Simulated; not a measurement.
The elements of this relaxed trial crystal are hidden behind letters.

```
lattice vectors (Å)
  -4.1043    4.1043    5.9943
   4.1043   -4.1043    5.9943
   4.1043    4.1043   -5.9943
fractional positions
X 0.0000 0.0000 0.0000
X 0.5000 0.5000 0.0000
X 0.2960 0.5012 0.5000
X 0.5012 0.0012 0.2051
X 0.0012 0.7960 0.5000
X 0.4988 0.9988 0.7949
X 0.7040 0.4988 0.5000
X 0.9988 0.2040 0.5000
X 0.2040 0.7040 0.2051
X 0.7960 0.2960 0.7949
Z 0.1492 0.6492 0.7985
Z 0.8508 0.3508 0.2015
Z 0.6492 0.8508 0.5000
Z 0.3508 0.1492 0.5000
Q 0.7500 0.7500 0.0000
Q 0.2500 0.2500 0.0000
```

These are results of an electronic-structure code, DFT PBE, scalar-relativistic, plane waves, PAW, not measurements. Settings of the last relaxation (16-atom cell): 420 eV, 6×6×6 k points, Gaussian smearing of 0.10 eV, no spin polarisation.

| Property | Result |
| --- | --- |
| Space group | I4/mcm (No. 140) |
| Conventional cell | a = 8.209 Å, c = 11.989 Å |
| Volume per atom | 25.24 Å³ |
| Density | 6.72 g/cm³ |
| Energy over the elements | +0.05 eV/atom |
| Gap on the 6×6×6 mesh of the 16-atom cell | 0 eV (a metal) |

Energies are uncorrected and count from the elements' standard states at the same level.

Q: X is a p-block element of period 5, Z is a p-block element of period 4 and Q is a p-block element of period 4. Which elements are they?

A: X = Sn, Z = Ge, Q = Se, so the formula is Sn5Ge2Se. Density times volume gives a mean mass of 6.72 × 25.24/1.6605 = 102.1 u per atom, and this set has 102.2 u. Sn on a site of symmetry 4/m has 2 Se at 3.00 Å, 4 Ge at 3.13 Å and 8 Sn at 3.61 Å; Ge is surrounded by 8 Sn at 2.96–3.13 Å and 1 Ge at 3.47 Å; Se has 2 Sn at 3.00 Å and 8 Sn at 3.36 Å; 1 more site not described. Other sets within the hints have nearly the same mass, so mass alone doesn't settle it; this one was computed.

Symmetry constrained the relaxation, so the result can be a saddle point. Another cell of the same search, in R-3m, lies 40 meV/atom lower, so this cell isn't the stable form at this level.

Cost: 3 of the runs behind this (PBE cell relaxation; inputs of 8 to 16 atoms) needed 45 s to 13 min of wall time each, on one thread of Intel Xeon 6975P-C (Granite Rapids). Launch command: `dft run input.yaml --threads 1 --pin off --max-ram 2560MiB --backend cpu --events-out ev --progress --plain --runs-dir out`. The hosts were shared, so the times are rough. The program was a development build.
